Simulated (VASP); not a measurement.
# Os (an interface model) in VASP: a series of runs

The runs below take Os (an interface model) through single point, with PBE.

All numbers are computed with VASP 6.6.1; they aren't measurements. Logs are shortened: lines on timing, memory, paths and dates and some standing lists are left out, and cuts for length are marked.

## 1. Starting point

The cell holds a interface, 4 atoms: a = 2.752 Å, b = 2.752 Å, c = 8.797 Å, α = 90.00°, β = 90.00°, γ = 120.00°.

The cell was built by a generator and needn't be a form met in nature.

## 2. Single point, PBE

INCAR reads:

```
PREC = Accurate ; ENCUT = 520
EDIFF = 1E-7 ; ISMEAR = 1
SIGMA = 0.1 ; LREAL = False
LASPH = True ; NELM = 100
ALGO = Fast ; ISIF = 2
LWAVE = False ; LCHARG = True
GGA = PE ; LELF = True
LVHAR = True ; NBANDS = 24
```

KPOINTS reads:

```
Automatic mesh
0
Gamma
  21 21 9
```

POSCAR reads:

```
Os
1.0
    2.7517245238      0.0000000000      0.0000000000
   -1.3758622619      2.3830633419      0.0000000000
    0.0000000000      0.0000000000      8.7965467792
Os
4
Direct
    0.0000000000      0.0000000000      0.0000000000
    0.3333333333      0.6666666667      0.2500000000
    0.6666666667      0.3333333333      0.5000000000
    0.3333333333      0.6666666667      0.7500000000
```

Potentials or basis: VASP PAW PBE potentials, release 64 (Os).

On the command line:

```
$ cat potpaw_PBE.64/Os/POTCAR > POTCAR
$ mpirun -np 1 vasp_std > vasp.out
```

OUTCAR:

```text
PREC = Accurate
   ENCUT = 520
   EDIFF = 1E-7
   ISMEAR = 1
   LREAL = False
   LASPH = True
   NELM = 100
   ISIF = 2
   GGA = PE

 ion  position               nearest neighbor table
   1  0.000  0.000  0.000-   2 2.71   4 2.71   2 2.71   4 2.71   2 2.71   4 2.71
   2  0.333  0.667  0.250-   1 2.71   3 2.71   3 2.71   1 2.71   1 2.71   3 2.71
   3  0.667  0.333  0.500-   2 2.71   4 2.71   2 2.71   4 2.71   2 2.71   4 2.71
   4  0.333  0.667  0.750-   1 2.71   3 2.71   3 2.71   1 2.71   1 2.71   3 2.71

  LATTYP: Found a hexagonal cell.
 ALAT       =     2.7517245238
 C/A-ratio  =     3.1967396093

  Lattice vectors:

 A1 = (   2.7517245238,   0.0000000000,   0.0000000000)
 A2 = (  -1.3758622619,   2.3830633419,   0.0000000000)
 A3 = (   0.0000000000,   0.0000000000,   8.7965467792)

Analysis of symmetry for initial positions (statically):
=====================================================================
 Subroutine PRICEL returns:
 Original cell was already a primitive cell.

 Routine SETGRP: Setting up the symmetry group for a
 hexagonal supercell.

 Subroutine GETGRP returns: Found 24 space group operations
 (whereof 12 operations were pure point group operations)
 out of a pool of 24 trial point group operations.

The static configuration has the point symmetry D_3h.
 The point group associated with its full space group is D_6h.

Analysis of symmetry for dynamics (positions and initial velocities):
=====================================================================
 Subroutine PRICEL returns:
 Original cell was already a primitive cell.

 Routine SETGRP: Setting up the symmetry group for a
 hexagonal supercell.

 Subroutine GETGRP returns: Found 24 space group operations
 (whereof 12 operations were pure point group operations)
 out of a pool of 24 trial point group operations.

The dynamic configuration has the point symmetry D_3h.
 The point group associated with its full space group is D_6h.

 Subroutine INISYM returns: Found 24 space group operations
 (whereof 12 operations are pure point group operations),
 and found     1 'primitive' translations

----------------------------------------------------------------------------------------

                                     Primitive cell

  volume of cell :      57.6837

  direct lattice vectors                    reciprocal lattice vectors
[... 91 lines left out ...]
   EDIFF  = 0.1E-06   stopping-criterion for ELM
   LREAL  =      F    real-space projection
   EDIFFG = 0.1E-05   stopping-criterion for IOM
   NSW    =      0    number of steps for IOM
   IBRION =     -1    ionic relax: 0-MD 1-quasi-New 2-CG
   NFREE  =      0    steps in history (QN), initial steepest desc. (CG)
   ISIF   =      2    stress and relaxation
   ISYM   =      2    0-nonsym 1-usesym 2-fastsym
   POTIM  = 0.5000    time-step for ionic-motion
   TEBEG  =    0.0;   TEEND  =   0.0 temperature during run
   PSTRESS=    0.0 pullay stress
   NELECT =      32.0000    total number of electrons
   NUPDOWN=      -1.0000    fix difference up-down
   EMIN   =  10.00;   EMAX   =-10.00  energy-range for DOS
   EFERMI =   0.00;   METHOD = LEGACY
   ISMEAR =     1;   SIGMA  =   0.10  broadening in eV -4-tet -1-fermi 0-gaus
   EFERMI_NEDOS =   21; number of points for ismear=-14 and -15
   IALGO  =     68    algorithm
   IMIX   =      4    mixing-type and parameters
     AMIX     =   0.40;   BMIX     =  1.00
     AMIX_MAG =   1.60;   BMIX_MAG =  1.00
  volume/ion in A,a.u.               =      14.42        97.32
  Fermi-wavevector in a.u.,A,eV,Ry     =   1.345160  2.541984 24.619131  1.809455
  Thomas-Fermi vector in A             =   2.473095
   LORBIT       =      0    0 simple, 1 ext, 2 COOP (PROOUT), +10 PAW based schemes
   GGA     = PE    functional components
   LHFCALC =     F    Hartree Fock is set to
   AEXX    =    0.0000 exact exchange contribution
   IVDW    =     0    specifies the selected vdW correction
   LEPSILON=     F    determine dielectric tensor
   LRPA    =     F    only Hartree local field effects (RPA)
 non-spin polarized calculation
 RMM-DIIS sequential band-by-band and
 Methfessel and Paxton  Order N= 1 SIGMA  =   0.10
  energy-cutoff  :      520.00
  volume of cell :       57.68
 maximum number of plane-waves:      1569
   NGX = 11   NGY = 11   NGZ = 33

 number of electron      32.0000000 magnetization

 Free energy of the ion-electron system (eV)
  ---------------------------------------------------
  ext. energy  EPLUGINS =         0.00000000
  ---------------------------------------------------
  free energy    TOTEN  =       -44.58676432 eV

  energy without entropy =      -44.58577936  energy(sigma->0) =      -44.58643600

 E-fermi :   8.9704     XC(G=0): -13.8814

 val. band max:        8.9684929155   @ k =   0.2857   0.0000   0.2222
 cond. band min:       8.9725714337   @ k =   0.2857   0.1429   0.1111
 fundamental gap:      0.0040785182
 Fermi energy:         8.9704494567

 k-point     1 :       0.0000    0.0000    0.0000
  band No.  band energies     occupation
      1      -1.6566      2.00000
      2       0.6767      2.00000
      3       0.6775      2.00000
      4       1.5028      2.00000
      5       5.4824      2.00000
      6       5.5158      2.00000
[... 637 lines left out ...]
     23      11.6041      0.00000
     24      16.2843      0.00000

 [... further k-points ...]

------------------------ aborting loop because EDIFF is reached ----------------------------------------

  FORCE on cell =-STRESS in cart. coord.  units (eV):
  Direction    XX          YY          ZZ          XY          YZ          ZX
  --------------------------------------------------------------------------------------
  -------------------------------------------------------------------------------------
  Total       -1.4344915     -1.4344915     -0.1007876     -0.0000000      0.0000000      0.0000000
  in kB      -39.8433475    -39.8433475     -2.7994003     -0.0000000      0.0000000      0.0000000
  external PRESSURE =     -27.4953651 kB  Pullay stress =       0.0000000 kB

 VOLUME and BASIS-vectors are now :
 -----------------------------------------------------------------------------
  energy-cutoff  :      520.00
  volume of cell :       57.68
      direct lattice vectors                 reciprocal lattice vectors
     2.751724524  0.000000000  0.000000000     0.363408470  0.209813978  0.000000000
    -1.375862262  2.383063342  0.000000000     0.000000000  0.419627956  0.000000000
     0.000000000  0.000000000  8.796546779     0.000000000  0.000000000  0.113680973

 POSITION                                       TOTAL-FORCE (eV/Angst)
 -----------------------------------------------------------------------------------
      0.00000      0.00000      0.00000         0.000000     -0.000000      0.000000
     -0.00000      1.58871      2.19914         0.000000      0.000000     -0.000000
      1.37586      0.79435      4.39827         0.000000      0.000000      0.000000
     -0.00000      1.58871      6.59741        -0.000000      0.000000      0.000000
 -----------------------------------------------------------------------------------
    total drift:                                0.000000     -0.000000     -0.000000

  FREE ENERGIE OF THE ION-ELECTRON SYSTEM (eV)
  ---------------------------------------------------
  free  energy   TOTEN  =       -44.5867643170 eV

  energy  without entropy=      -44.5857793650  energy(sigma->0) =      -44.58643600
```

stdout:

```text
POSCAR found type information on POSCAR Os
 POSCAR found :  1 types and       4 ions
 scaLAPACK will be used
 LDA part: xc-table for (Slater+PW92), standard interpolation
 POSCAR, INCAR and KPOINTS ok, starting setup
 FFT: planning ... GRIDC
 FFT: planning ... GRID_SOFT
 FFT: planning ... GRID
 WAVECAR not read
 entering main loop
```

It took 2.8 min on 1 thread of Intel Xeon 6975P-C (Granite Rapids), shared host; peak memory 0.36 GiB.

What came out:

* Free energy: -44.5868 eV
* Pressure: -2.7 GPa
* Band gap on the k mesh: none (metal or under the smearing width)

Stress tensor (GPa, compression positive):
```
-3.98  0.00  0.00
 0.00 -3.98  0.00
 0.00  0.00 -0.28
```

Spin-orbit coupling is left out, which matters for the levels of Os.

## 3. Single point, PBE

This run uses another cell than the first one, of 14.28 Å³/atom, 0.990 times its volume.

INCAR reads:

```
SYSTEM = Os
PREC = Accurate ; ENCUT = 520
EDIFF = 1E-7 ; ISMEAR = 1
SIGMA = 0.1 ; LREAL = .FALSE.
LASPH = .TRUE. ; NELM = 100
ALGO = Fast ; ISIF = 2
LWAVE = .FALSE. ; LCHARG = .FALSE.
GGA = PE ; NBANDS = 24
```

KPOINTS reads:

```
regular mesh
0
G
  21 21 9
  0 0 0
```

POSCAR reads:

```
Os
1.0
    2.7517244961      0.0000000000      0.0000000000
   -1.3758622481      2.3830633659      0.0000000000
    0.0000000000      0.0000000000      8.7087544493
Os
4
Direct
    0.0000000000      0.0000000000      0.0000000000
    0.3333330000      0.6666670000      0.2500000000
    0.6666670000      0.3333330000      0.5000000000
    0.3333330000      0.6666670000      0.7500000000
```

Potentials or basis: VASP PAW PBE potentials, release 64 (Os).

On the command line:

```
$ cat potpaw_PBE.64/Os/POTCAR > POTCAR
$ mpirun -np 1 vasp_std > vasp.out
```

Run time: 2.9 min. Hardware: 1 thread of Intel Xeon 6975P-C (Granite Rapids), shared host; peak memory 0.35 GiB.

The run converged. Its results:

| Quantity | Value |
| --- | --- |
| Free energy | -44.5729 eV |
| Pressure | 1.4 GPa |
| Band gap on the k mesh | none (metal or under the smearing width) |

Stress tensor (GPa, compression positive):
```
-1.73  0.00  0.00
 0.00 -1.73  0.00
 0.00  0.00  7.78
```

Levels at points of the mesh, in eV from the Fermi level:
```csv
k point,band 14,band 15,band 16,band 17,band 18,band 19
"(0.00, 0.00, 0.00)",-2.40,-2.40,-0.88,-0.88,-0.04,-0.04
```

The run has no spin-orbit coupling, so splittings on Os are missing.
